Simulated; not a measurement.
Crystal: HgS.

```
Hg S
1.0
     3.71869    0.00000    0.00000
     0.00000    3.71869    0.00000
     0.00000    0.00000    3.71869
Hg S
1 1
Direct
  0.00000 0.00000 0.00000
  0.50000 0.50000 0.50000
```

The cell was built by a generator and needn't be a form met in nature.

* Program: an electronic-structure code
* Task: relaxation of cell and atoms
* Functional: HSEsol
* Potentials or basis: built-in PAW
* Cutoff: 420 eV (not typed: the program's choice for these potentials)
* k mesh: 4 × 4 × 4
* Occupations: fermi-dirac, width 0.05 eV
* Spin: no spin polarisation

At the start: volume 25.71 Å³/atom.

Problem. Where does the relaxation end?

Solution. It ends after 8 steps and the volume is 19.18 Å³/atom (-25.4 %); space group Pm-3m (No. 221, to 0.05 Å).

Step by step:
| step | energy change (eV) | largest force (eV/Å) | volume (Å³) |
| --- | --- | --- | --- |
| 1 | 0.0000 | 0.0000 | 51.42 |
| 2 | -0.4821 | 0.0000 | 44.26 |
| 3 | -0.6672 | 0.0000 | 37.80 |
| 4 | -0.6694 | 0.0000 | 38.46 |
| 5 | -0.6695 | 0.0000 | 38.38 |
| 6 | -0.6653 | 0.0000 | 38.38 |
| 7 | -0.6653 | 0.0000 | 38.36 |
| 8 | -0.6653 | 0.0000 | 38.36 |

Final structure:
```yaml
crystal:
  lattice:
    - [3.37251, 0.00000, 0.00000]
    - [0.00000, 3.37251, 0.00000]
    - [0.00000, 0.00000, 3.37251]
  atoms:
    - { symbol: Hg, position: [0.00000, 0.00000, 0.00000] }
    - { symbol: S, position: [0.50000, 0.50000, 0.50000] }
```

Caveat: the k mesh is coarse (spacing up to 0.42 Å⁻¹), so the values aren't converged, least of all with exact exchange; the volume moved by over 15 %; the plane-wave basis is chosen anew once the cell has moved, so the energies of steps on either side of that aren't comparable; the PAW data sets come from PBE, with cores solved anew for the run's functional, which leaves a small shift of forces and pressure.

The HSEsol cell relaxation behind this (2 atoms in its input) took 39 s on one NVIDIA H100 GPU, with 2 threads of AMD EPYC 7R13 (Zen 3). The host was shared with other jobs. The program was a development build.
